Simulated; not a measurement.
# What strain does to HgF₂ (fluorite)

HgF₂ (fluorite), relaxed with r2SCAN in a plane-wave code. It is cubic, Fm-3m (No. 225); conventional cell a = 5.547 Å, 14.22 Å³ an atom. Around Hg lie 8 F at 2.40 Å; around F lie 4 Hg at 2.40 Å.

The axes x, y and z are those of this cell:
```
Hg F
1.0
     0.00000    2.77334    2.77334
     2.77334    0.00000    2.77334
     2.77334    2.77334    0.00000
Hg F
1 2
Direct
  0.00000 0.00000 0.00000
  0.25000 0.25000 0.25000
  0.75000 0.75000 0.75000
```

Unstrained: With HSE06 the gap is 2.898 eV and direct, at Γ. Meshes: HSE06 6×6×6. Strains are changes of length per length. After each strain the atoms were relaxed again with r2SCAN within the symmetry that the strain leaves, so tilts or polar shifts that break it weren't tested; points keep the names that they have in the unstrained zone. Calculated for a static, non-magnetic cell.

Changes of the least gap in eV (an overlap counts as a negative gap):

| strain | volume change (%) | space group | HSE06 |
| --- | --- | --- | --- |
| isotropic -2.78 % on every length | -8.1 | Fm-3m | +0.006 |
| epitaxial +5.73 % in the xy plane, free normal strain -4.76 % | +6.5 | I4/mmm | -0.216 |
| biaxial +5.22 % in x and y, z held | +10.7 | I4/mmm | -0.181 |

Isotropic -2.78 % on every length. HSE06: the gap goes from 2.898 to 2.904 eV (+0.006 eV). For HSE06, dE_g/d ln V = -0.1 eV over this step.

Epitaxial +5.73 % in the xy plane, free normal strain -4.76 %. HSE06: the gap goes from 2.898 to 2.682 eV (-0.216 eV); it turns from direct (Γ) to indirect ((1/6, -1/2, -1/3) → Γ).

Biaxial +5.22 % in x and y, z held. HSE06: the gap goes from 2.898 to 2.717 eV (-0.181 eV); it turns from direct (Γ) to indirect ((0.208, -1/2, -0.292) → Γ); with HSE06 the top three valence levels at Γ, degenerate before, become 2+1 from the top over 141 meV.

Spin-orbit coupling is left out; in compounds of Pb, Bi, Tl or Hg it can lower a gap by up to about 1 eV, split its edges or invert the bands.

Where an edge lies off the special points, it is a point of the mesh or the k point where a search put PBE's edge or least direct gap, reused for the other functionals, whose own edges may lie a little apart.

Coordinates of k points refer to the reciprocal vectors of the primitive cell of the runs.

The meshes of the hybrids are coarse, so their gaps aren't converged to the digits shown.

The splittings at Γ are without spin-orbit coupling, which regroups them where it is of like size or larger.

Timing: 4 timed runs behind this (HSE06 single point; inputs of 3 atoms) took 32 s to 1.7 min of wall time each, on 2 to 4 threads (processor not recorded). Launch command of the longest: `dft run input.yaml --threads 2 --pin off --max-ram 2211MiB --backend cpu --events-out ev --progress --plain --runs-dir out`. The program was a development build.
